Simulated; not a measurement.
Run, CaNiH3

input.yaml

```yaml
crystal:
  lattice:
    - [3.592939, 0.0, 0.0]
    - [-0.004187, -3.581244, 0.0]
    - [0.0, 0.0, 18.82637741]
  atoms:
    - { symbol: H, position: [0.018171, 0.017221, 0.54850581] }
    - { symbol: H, position: [0.010046, 0.507148, 0.45758167] }
    - { symbol: H, position: [0.491994, 0.996976, 0.45149419] }
    - { symbol: Ca, position: [0.536532, 0.515531, 0.54757506] }
    - { symbol: Ni, position: [1.8e-05, 0.981837, 0.46296241] }
kpoints:
  mp_grid: { grid: [5, 5, 1], shift: [0.0, 0.0, 0.0] }
magnetization:
  spin_polarized: false
scf:
  occupations: { method: fermi_dirac }
  lower_state_search: "off"
  max_iter: 200
hamiltonian:
  pseudopotentials: { kind: paw }
  xc: lda
efield:
  axis: 3
  dipole_correction: true
  amplitude: -0.169
basis:
  ecutwfc: 420
  fft_grid_basis: typed
output:
  forces: true
  stress: true
  eigenvalues: true
  bader: true
  populations: true
  elf: true
  write_potential: true
  volumetric_format: npy
  dos:
    e_range: [-12, 8]
    de: 0.05
    projected: { site_lists: { Ca: [Ca], H: [H], Ni: [Ni] } }
    method: { smearing: { sigma: 0.1, scheme: gaussian } }
  write_potential_components: true
checkpoint:
  read: saved_state
```

The saved state is an earlier solution for the same cell, perhaps on another mesh. 

Output (shortened):

```
SCF iter   1: F=—  Δρ=4.87e-3  dr2=4.10e-3  p=0.101 e·Å  D=7.54e-2 V/Å  ΔV_dip=-1.42 eV  dr2_dipole=9.47e-7  V_vac-E_F(+/−)=1.84/6.04 eV
SCF iter   2: F=—  Δρ=5.92e-4  dr2=1.65e-3  p=0.105 e·Å  D=7.88e-2 V/Å  ΔV_dip=-1.48 eV  dr2_dipole=4.26e-4  V_vac-E_F(+/−)=1.98/6.24 eV
SCF iter   3: F=—  Δρ=2.53e-4  dr2=1.54e-4  p=0.102 e·Å  D=7.61e-2 V/Å  ΔV_dip=-1.43 eV  dr2_dipole=4.35e-6  V_vac-E_F(+/−)=2.04/6.25 eV
SCF iter   4: F=—  Δρ=2.49e-4  dr2=7.62e-5  p=0.102 e·Å  D=7.61e-2 V/Å  ΔV_dip=-1.43 eV  dr2_dipole=7.85e-7  V_vac-E_F(+/−)=2.06/6.27 eV
SCF iter   5: F=—  Δρ=9.91e-5  dr2=1.68e-5  p=0.102 e·Å  D=7.58e-2 V/Å  ΔV_dip=-1.43 eV  dr2_dipole=1.77e-7  V_vac-E_F(+/−)=2.06/6.27 eV
SCF iter   6: F=—  Δρ=8.68e-6  dr2=4.47e-7  p=0.102 e·Å  D=7.58e-2 V/Å  ΔV_dip=-1.43 eV  dr2_dipole=1.63e-8  V_vac-E_F(+/−)=2.07/6.27 eV
SCF iter   7: F=—  Δρ=8.84e-6  dr2=1.65e-7  p=0.102 e·Å  D=7.58e-2 V/Å  ΔV_dip=-1.43 eV  dr2_dipole=1.17e-8  V_vac-E_F(+/−)=2.07/6.27 eV
SCF iter   8: F=-7593.2608 eV  Δρ=3.62e-6  dr2=3.30e-8  p=0.102 e·Å  D=7.58e-2 V/Å  ΔV_dip=-1.43 eV  dr2_dipole=2.13e-9  V_vac-E_F(+/−)=2.07/6.27 eV
Free energy (F): -7593.2608 eV
Harris-Foulkes:  -7593.2608 eV  (|F-HF|=5.65e-8)
Internal energy: -7593.1983 eV  (E = F + TS)
E sigma→0 (E₀):  -7593.2296 eV
Entropy (-TS):   -0.0625 eV (-12.509 meV/atom)
Fermi energy:    -1.5510 eV
Dipole field:    D = 0.0759 V/Å  (p = 0.1016 e·Å, saw-weighted, corrected)
Work function:   not extracted (applied field tilts the vacuum); planar V_es + V_field profile in the machine report
Levels:          The Fermi level and band energies are counted from a zero that moves with the ramp; work functions are not
--- Per-component energies (eV) ---
  E_band       = -882.6107
  E_kinetic    = 597.7437
  E_local      = -20522.3970  (includes V_loc(G=0)·N_el)
  E_nonlocal   = 714.2747
  E_hartree    = 9619.3755
  E_xc         = -243.2041
  E_vxc        = -310.0429  (∫ρ·V_xc dr)
  E_paw        = -2385.3330  (= ΣΔE_a)
  E_vpaw       = -602.0230  (= ΣTr[D̂ρ^β])
  E_aug_tail   = -0.0027  (compensation charges beyond the density's cutoff)
  E_efield     = 0.0210  (sawtooth field / dipole correction)
  E_vefield    = 1.1008  (∫n·V_field dr)
  E_ewald      = 4625.6064
  E_core_change = 0.7173  (= ΣΔE_core)
  E_smearing   = -0.0625  (= −TS)
--- Forces (eV/Å), atoms counted from 1 ---
  atom   1  H     -0.0084     0.0690     0.1562
  atom   2  H     -0.0453     0.1445     0.1263
  atom   3  H      0.1758     0.0832     0.3984
  atom   4  Ca    -0.2514     0.0969    -1.4795
  atom   5  Ni     0.1293    -0.3936     0.7985
--- Stress (GPa, compression-positive) ---
       -3.3196      -0.0366      -0.2958
       -0.0366      -3.0430       0.1540
       -0.2958       0.1540      -1.4575
  P = ⅓ Tr σ = -2.6067 GPa (-26.067 kbar)
--- Löwdin populations: 5 sites ---
  site symbol       q [e]
     0      H      1.4755
     1      H      1.3688
     2      H      1.3603
     3     Ca      8.5874
     4     Ni     17.6593
  spilling = 0.0177 (of n_electrons = 31.0000)
--- Bader charges: 5 sites ---
  site symbol  charge [e]  shift [e]
     0      H     -0.6826     0.0013
     1      H     -0.3282     0.0005
     2      H     -0.3195     0.0009
     3     Ca      1.2735     0.0000
     4     Ni      0.0568     0.0001
```

Origin: a slab in vacuum, so it need not be a known compound. Caveats: the exchange-correlation potential is rough where the density is thin; no spin polarisation, so a magnetic state may lie lower; the k mesh is coarse if the cell is a metal; atoms or cell far from equilibrium; stress is the mean over slab and vacuum.

The run behind this (5 atoms in its input) took 61 s (wall time) on 2 threads (processor not recorded). The program was a development build.
